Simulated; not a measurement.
## Hf3N: from a trial structure to a relaxed crystal

Method: DFT PBE, scalar-relativistic, plane waves, PAW. Cutoff 420 eV, Γ-centred k mesh, Gaussian smearing, no spin polarisation in the final step.

The start puts Hf3N on the anti-ReO3 structure type (Pm-3m, No. 221), with N in place of Re, Hf in place of O, at a guessed volume.

```
CELL_PARAMETERS angstrom
4.36292 0.00000 0.00000
0.00000 4.36292 0.00000
0.00000 0.00000 4.36292
ATOMIC_POSITIONS crystal
Hf 0.50000 0.00000 0.00000
Hf 0.00000 0.50000 0.00000
Hf 0.00000 0.00000 0.50000
N 0.00000 0.00000 0.00000
```

Cell and atoms relax at zero pressure; the relaxation can't lower the symmetry of the start.

Energies over the elements count from the elements' standard structures at the same level (N₂ as a molecule), with no empirical corrections.

Q: What does it relax into?

A: It keeps Pm-3m (No. 221). The result has the ReO3 structure. Conventional cell: a = 4.396 Å. Hf has 2 N at 2.20 Å; N is coordinated by 6 Hf at 2.20 Å.

```
Hf N
1.0
     4.39600    0.00000    0.00000
     0.00000    4.39600    0.00000
     0.00000    0.00000    4.39600
Hf N
3 1
Direct
  0.50000 0.00000 0.00000
  0.00000 0.50000 0.00000
  0.00000 0.00000 0.50000
  0.00000 0.00000 0.00000
```

Q: What are its volume, energy, density and gap?

A: The volume per atom is 21.24 Å³. The density is 10.74 g/cm³ and the energy over the elements is -0.09 eV/atom. The gap on the 10×10×10 mesh is 0 eV (a metal).

The final run used a 10×10×10 mesh on its 4-atom cell and 0.10 eV smearing. The k mesh leaves about 4 meV/atom of noise in metals. Spin–orbit coupling is left out. A later test with randomly moved atoms came back to it. The steps took of the order of 40 core-seconds in all.

Cost: 4 runs of about 7.8 core-minutes in all, on Intel Xeon 6975P-C (Granite Rapids) (shared hosts).